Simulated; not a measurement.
## What hybrid functionals make of Th2TeN2

```
CELL_PARAMETERS angstrom
-2.04482 2.04482 6.52058
2.04482 -2.04482 6.52058
2.04482 2.04482 -6.52058
ATOMIC_POSITIONS crystal
Th 0.33753 0.33753 0.00000
Th 0.66247 0.66247 0.00000
N 0.75000 0.25000 0.50000
N 0.25000 0.75000 0.50000
Te 0.00000 0.00000 0.00000
```

All runs: unnamed code, plane waves and PAW, scalar-relativistic (no spin–orbit coupling), 4×4×4 k-mesh, Gaussian smearing of 0.05 eV, no spin polarisation. Semilocal reference PBE: gap 1.59 eV, pressure 1.4 GPa. The hybrids carry no U.

What gap and pressure does HSE06-type hybrid with an exact-exchange fraction of 0.1 give at this geometry?

Gap 1.89 eV, pressure 0.6 GPa.

And the other functionals?


```
                                                    functional      gap  pressure (GPa)  cutoff (eV)  core-seconds
      HSE06-type hybrid with an exact-exchange fraction of 0.1  1.89 eV             0.6          420           120
PBE0-type hybrid with an exact-exchange fraction taken as 1/ε∞  2.17 eV             0.7          420           370
      HSE06-type hybrid with an exact-exchange fraction of 0.3  2.50 eV            -0.9          420           140
                                                       r2SCANh  2.51 eV             0.8          500           170
   r2SCAN0-type hybrid with an exact-exchange fraction of 0.15  2.77 eV             0.5          500           210
```

In the PBE0 form, going from an exact-exchange fraction of 0.00 to 0.10 opens the gap by 0.58 eV, or 0.56 eV for each tenth. The dielectric-dependent PBE0 form takes the fraction 0.103 = 1/ε∞, that is ε∞ = 9.7. On shared hosts the hybrid runs at the reference's cutoff took roughly 19 to 61 times the core time of the semilocal one on the same mesh, with some more bands.

Caveats: core times come from shared hosts and scatter; gaps are read on a coarse mesh; stress loosely converged; the cell was built from a structure type's sites at the measured volume.

Hardware used for the timed runs behind this: 8 threads of Arm Neoverse V1. The machines were shared, and the program was a development build.
